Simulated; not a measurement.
Relaxed sheet of ZrIBr (a trial structure of the 1H type), cell area A = 11.553 Å²:

```
CELL_PARAMETERS angstrom
3.65247 0.00000 0.00000
-1.82624 3.16313 0.00000
0.00000 0.00000 32.00000
ATOMIC_POSITIONS crystal
Zr 0.00000 0.00000 0.50204
Br 0.33333 0.66667 0.55800
I 0.33333 0.66667 0.43996
```

Level of theory: DFT PBE+D3(BJ), scalar-relativistic, plane waves, PAW. Settings: cutoff 420 eV, Γ-centred mesh 9×9×1 on the computed 3-atom cell, Gaussian smearing of 0.02 eV; no spin polarisation. The sheet is isolated along c (Coulomb cut-off).

Under strain along x with y held, atoms relaxed, stress positive in compression; ΔE is the free energy at this smearing, of which the stress is the derivative:

| strain (%) | σxx (N/m) | σyy (N/m) | ΔE (meV/cell) | thickness (Å) |
| --- | --- | --- | --- | --- |
| -2 | 1.577 | 0.199 | 11.07 | 3.808 |
| +2 | -1.334 | -0.214 | 9.86 | 3.748 |

Question: Which in-plane elastic constants follow from the stresses?

Answer: Central differences over Δε = 0.04 give C11 = 72.8 N/m from the stress along the strain and C12 = 10.3 N/m from the stress across it. The sheet is hexagonal, so C22 = C11: Poisson's ratio is C12/C11 = 0.14, Young's modulus (C11² − C12²)/C11 = 71 N/m and the shear modulus (C11 − C12)/2 = 31.2 N/m.

Question: Do the energies agree?

Answer: The second difference [ΔE(−ε) + ΔE(+ε)]/(A·ε²) = (11.07 + 9.86) meV/(11.553 Å² × 0.0004) × 16.02 N/m per eV/Å² = 72.6 N/m should equal C11 = 72.8 N/m; they differ by 0.3 %, so the two routes agree. The stress in compression and in tension differ in size because of the third-order constants.

Question: The unstrained thickness between the outer atoms is 3.777 Å. How does it respond?

Answer: d ln t/dε = (3.748 − 3.808)/(3.777 × 0.04) = -0.40: the sheet thins as it is stretched, as its bonds turn towards the plane.

Wall time of the runs with 3 atoms in the input, where recorded: PBE+D3(BJ) cell relaxation, 43 s; PBE+D3(BJ) relaxation (3 runs), 63 to 81 s each. They ran on one thread (processor not recorded). This isn't a like-for-like benchmark. The program was a development build.
